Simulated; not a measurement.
Relaxed sheet of LuAs:

```xyz
2
Lattice="3.8555 0.0000 0.0000 0.0000 3.8555 0.0000 0.0000 0.0000 28.0000" Properties=species:S:1:pos:R:3 pbc="T T F"
Lu    0.0000    0.0000   13.9996
As    1.9277    1.9277   14.0004
```

All numbers below come from an electronic-structure code, DFT PBE+D3(BJ), scalar-relativistic, plane waves, PAW. Settings: cutoff 420 eV, Γ-centred mesh 12×12×1 on the computed 2-atom cell, Gaussian smearing of 0.10 eV; no spin polarisation. The sheet is isolated along c (Coulomb cut-off).

Atoms relax at each strain; gaps are the least on the k mesh and, where one was run, the band path; stress is positive in compression; a small gap beside an unstrained semimetal counts as not resolved, since a crossing can lie between the k points. Unstrained, the gap is none (metal or semimetal) and the thickness 0.001 Å.

(1) How does it respond to strain along x (y held)?

Spin-orbit coupling is left out, which matters for the bands of heavy elements. The sheet is a generated trial structure of the square type, which may not exist. Gaps are read on the k points sampled, so a band crossing between them can be missed.

## Answers

(1) 
```tsv
strain (%)	ΔE (meV/cell)	σxx (N/m)	σyy (N/m)	gap	thickness (Å)
-2	12.5	1.41	0.77	not resolved	0.001
+2	12.0	-1.32	-0.68	not resolved	0.001
+5	74.9	-3.15	-1.43	not resolved	0.001
```

The stresses at ±2 % give C11 = 68 N/m along the strain and C12 = 36 N/m across it. The energy's curvature, (ΔE₊ + ΔE₋)/(ε²·A) with A = 14.86 Å², gives 66 N/m for C11.

Wall-clock times with 2 atoms in the input, where recorded: PBE+D3(BJ) cell relaxation, 43 s; PBE+D3(BJ) relaxation (3 runs), 59 to 75 s each. They ran on 2 threads of Arm Neoverse V1. Launch command: `dft run input.yaml --threads 2 --pin off --max-ram 5632MiB --backend cpu --events-out ev --progress --plain --runs-dir out`. The times give a sense of scale, and aren't a controlled comparison. The hosts were shared with other jobs. The program was a development build.
